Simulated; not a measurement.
# Energy ranking of NaSc structures

Level of theory: DFT PBE, scalar-relativistic, plane waves, PAW. Settings: cutoff 420 eV, Γ-centred meshes spaced at most about 0.3 Å⁻¹, and about 0.25 Å⁻¹ or finer for metals (2π included), Gaussian smearing. No spin polarisation.

The zero of energy is the elements' standard structures at the same level; no fitted shifts are applied.

All energies are static (0 K, no zero-point motion). The comparison covers the computed candidates alone.

Invented guesses were relaxed alike, and ends that match in structure were merged. ΔE counts from the first row. Coordination counts all near atoms (those within 1.25 times the shortest distance at each site; a plus sign parts nearer from farther groups). The ends were matched against large subsets of the Crystallography Open Database and the Materials Project, so a missing match doesn't prove that a structure is unreported.

| # | reached from | type and space group | atoms | Å³/atom | coordination | ΔE (meV/atom) | gap on mesh (eV) | in databases |
| --- | --- | --- | --- | --- | --- | --- | --- | --- |
| 1 | MgAl type (P-6m2) | P-6m2 (No. 187) | 2 | 28.1 | Na 12, Sc 12 | 0 | 0.00 | no match |
| 2 | NaTl (B32) type (Fd-3m) | NaTl (B32), Fd-3m (No. 227) | 4 | 28.7 | Na 8+6, Sc 8+6 | 193 | 0.00 | no match |
| 3 | caesium chloride type (Pm-3m) | caesium chloride, Pm-3m (No. 221) | 2 | 27.9 | Na 8+6, Sc 8+6 | 230 | 0.00 | no match |
| 4 | FeSi (B20) type (P2_13) | FeSi (B20), P2_13 (No. 198) | 8 | 28.5 | Na 7+6, Sc 7+6 | 253 | 0.00 | no match |

The lowest: Space group P-6m2 (No. 187), hexagonal, a = 3.262 Å, c = 6.098 Å. Around Na lie 6 Na at 3.26 Å and 6 Sc at 3.58 Å; Sc has 6 Sc at 3.26 Å and 6 Na at 3.58 Å. Its energy over the elements is +0.36 eV/atom. It can't be a ground state, since the elements alone are lower. An observed structure of this formula, if there is one, may be missing.

```cif
data_structure
_symmetry_space_group_name_H-M 'P-6m2'
_symmetry_Int_Tables_number 187
_cell_length_a 3.2619
_cell_length_b 3.2619
_cell_length_c 6.0977
_cell_angle_alpha 90.000
_cell_angle_beta 90.000
_cell_angle_gamma 120.000
_cell_volume 56.19
loop_
_atom_site_label
_atom_site_type_symbol
_atom_site_symmetry_multiplicity
_atom_site_Wyckoff_symbol
_atom_site_fract_x
_atom_site_fract_y
_atom_site_fract_z
_atom_site_occupancy
Na1 Na 1 b 0.00000 0.00000 0.50000 1
Sc1 Sc 1 c 0.33333 0.66667 0.00000 1
```

The second: Space group Fd-3m (No. 227), cubic, a = 7.719 Å. Na has 4 Na at 3.34 Å, 4 Sc at 3.34 Å and 6 Sc at 3.86 Å; Sc is surrounded by 4 Na at 3.34 Å, 4 Sc at 3.34 Å and 6 Na at 3.86 Å. Counting all near atoms, the first has Na 12, Sc 12 and the second has Na 8+6, Sc 8+6. Shaken at random and relaxed again, row 1 came back. Cells without such a test can be saddle points. Some types were kept out of the candidates beforehand, so the set may lack a known form.
